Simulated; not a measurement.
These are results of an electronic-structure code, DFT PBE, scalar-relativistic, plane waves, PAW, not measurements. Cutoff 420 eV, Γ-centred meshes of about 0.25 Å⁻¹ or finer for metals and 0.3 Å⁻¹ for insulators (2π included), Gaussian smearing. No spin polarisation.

These relaxed cells of MgZn2TeSe2 all derive from the zinc-blende structure, more or less distorted, and differ in how Mg and Zn are arranged and how Te and Se are arranged on its sites.

Cell 1.

Space group P3m1 (No. 156). a = 4.212 Å, b = 4.212 Å, c = 10.466 Å, α = 90.00°, β = 90.00°, γ = 120.00°
```tsv
atom	site	symmetry	x	y	z
Mg	1a	3m.	0.0000	0.0000	0.0182
Zn	1c	3m.	0.6667	0.3333	0.6483
Zn	1b	3m.	0.3333	0.6667	0.3393
Te	1c	3m.	0.6667	0.3333	0.9024
Se	1b	3m.	0.3333	0.6667	0.5760
Se	1a	3m.	0.0000	0.0000	0.2658
```

Cell 2.

Space group I-4m2 (No. 119). a = 4.233 Å, b = 4.233 Å, c = 17.840 Å, α = 90.00°, β = 90.00°, γ = 90.00°
```tsv
atom	site	symmetry	x	y	z
Mg	2a	-4m2	0.0000	0.0000	0.0000
Zn	4e	2mm.	0.5000	0.5000	0.1612
Te	2d	-4m2	0.5000	0.0000	0.2500
Se	4f	2mm.	0.0000	0.5000	0.0841
```

Cell 3.

Space group Imm2 (No. 44). a = 4.206 Å, b = 12.762 Å, c = 5.967 Å, α = 90.00°, β = 90.00°, γ = 90.00°
| atom | site | symmetry | x | y | z |
| --- | --- | --- | --- | --- | --- |
| Mg | 2a | mm2 | 0.0000 | 0.0000 | 0.0297 |
| Zn | 4d | m.. | 0.5000 | 0.1763 | 0.4895 |
| Te | 2b | mm2 | 0.5000 | 0.0000 | 0.7286 |
| Se | 4d | m.. | 0.0000 | 0.1743 | 0.2563 |

**Question.** Rank the orderings by energy per atom.

**Answer.** Cell 2 (I-4m2) is lowest; cell 3 (Imm2) lies 33 meV/atom higher and cell 1 (P3m1) lies 73 meV/atom higher. Cell 2, 26.6 Å³/atom, gap 1.20 eV on its mesh: around Mg lie 4 Se at 2.59 Å; around Zn lie 2 Se at 2.52 Å and 2 Te at 2.64 Å; around Te lie 4 Zn at 2.64 Å; around Se lie 2 Zn at 2.52 Å and 2 Mg at 2.59 Å. Cell 3, 26.7 Å³/atom, gap 1.11 eV on its mesh: Mg has 2 Se at 2.60 Å and 2 Te at 2.77 Å; Zn is surrounded by 3 Se at 2.48–2.52 Å and 1 Te at 2.66 Å; Te is surrounded by 2 Zn at 2.66 Å and 2 Mg at 2.77 Å; Se has 3 Zn at 2.48–2.52 Å and 1 Mg at 2.60 Å. Cell 1, 26.8 Å³/atom, gap 0.44 eV on its mesh: around Mg lie 1 Se at 2.59 Å and 3 Te at 2.72 Å; Zn on its first site has 3 Se at 2.55 Å and 1 Te at 2.66 Å; Te is surrounded by 1 Zn at 2.66 Å and 3 Mg at 2.72 Å; Se on its first site is surrounded by 4 Zn at 2.48–2.55 Å; 2 more sites not described.

Spin–orbit coupling, which can matter for Te, is left out. Kohn–Sham gaps at this level usually fall short of measured ones. The missing spin–orbit coupling can work the other way here. With atoms moved at random, cell 2 and cell 3 came back. Cell 1 had no clear such test and can be a saddle point. Other orderings may lie lower. Some candidate types were left out of the draw beforehand, so a known form may be missing.

Run times: 3 of the runs behind this (PBE cell relaxation; inputs of 6 atoms) needed 5 to 5.9 min of wall time each, on one thread of Arm Neoverse V2. Launch command: `dft run input.yaml --threads 1 --pin off --max-ram 2560MiB --backend cpu --events-out ev --progress --plain --runs-dir out`. The hosts were shared, and the program was a development build.
